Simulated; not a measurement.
The system is GeSe.

```
Ge Se
1.0
     0.00000    3.17383    3.17383
     3.17383    0.00000    3.17383
     3.17383    3.17383    0.00000
Ge Se
1 1
Cartesian
  0.0000 0.0000 0.0000
  4.7607 4.7607 4.7607
```

The cell was built by a generator and needn't be a form met in nature.

| Property | Result |
| --- | --- |
| Program | unnamed code |
| Task | single point |
| Functional | PBE |
| Potentials or basis | built-in PAW |
| Cutoff | 420 eV (not typed: the program's choice for these potentials) |
| k mesh | 7 × 7 × 7 |
| Occupations | fermi-dirac, width 0.05 eV |
| Spin | no spin polarisation |

On this cell: pressure 0.0 GPa; largest force zero by symmetry; band gap on the k mesh 0.23 eV, indirect (least direct gap 0.88 eV).

The same run follows on a disturbed copy (atoms moved at random, drawn with an rms of 0.05 Å):

```
Ge Se
1.0
     0.00000    3.17383    3.17383
     3.17383    0.00000    3.17383
     3.17383    3.17383    0.00000
Ge Se
1 1
Direct
  0.00218 0.00521 0.00176
  0.75300 0.73828 0.75324
```

Problem. What does the disturbed cell give?

Solution. The energy moves by +3.1 meV/atom; pressure 0.1 GPa; largest force 0.173 eV/Å; band gap on the k mesh 0.17 eV, indirect (least direct gap 0.87 eV).

Forces on the atoms (eV/Å):
```
Ge  -0.119  0.025 -0.124
Se   0.119 -0.025  0.124
```

Stress tensor (GPa, compression positive):
```
 0.06 -0.40  0.04
-0.40  0.06 -0.38
 0.04 -0.38  0.06
```

Caveats: odd divisions of the mesh miss points on the zone boundary, where band edges often lie, so the gap on the mesh can be too wide.

A k mesh can miss the band edges.

Run times: of two timed runs behind this (PBE single point; inputs of 2 atoms), the shorter took 1.5 s of wall time and the longer 9.4 s, on one thread of Intel Xeon at 2.3 GHz. Launch command: `dft run input.yaml --threads 1 --pin off --max-ram 3584MiB --backend cpu --events-out ev --progress --plain --runs-dir out`. The hosts were shared with other jobs. The program was a development build.
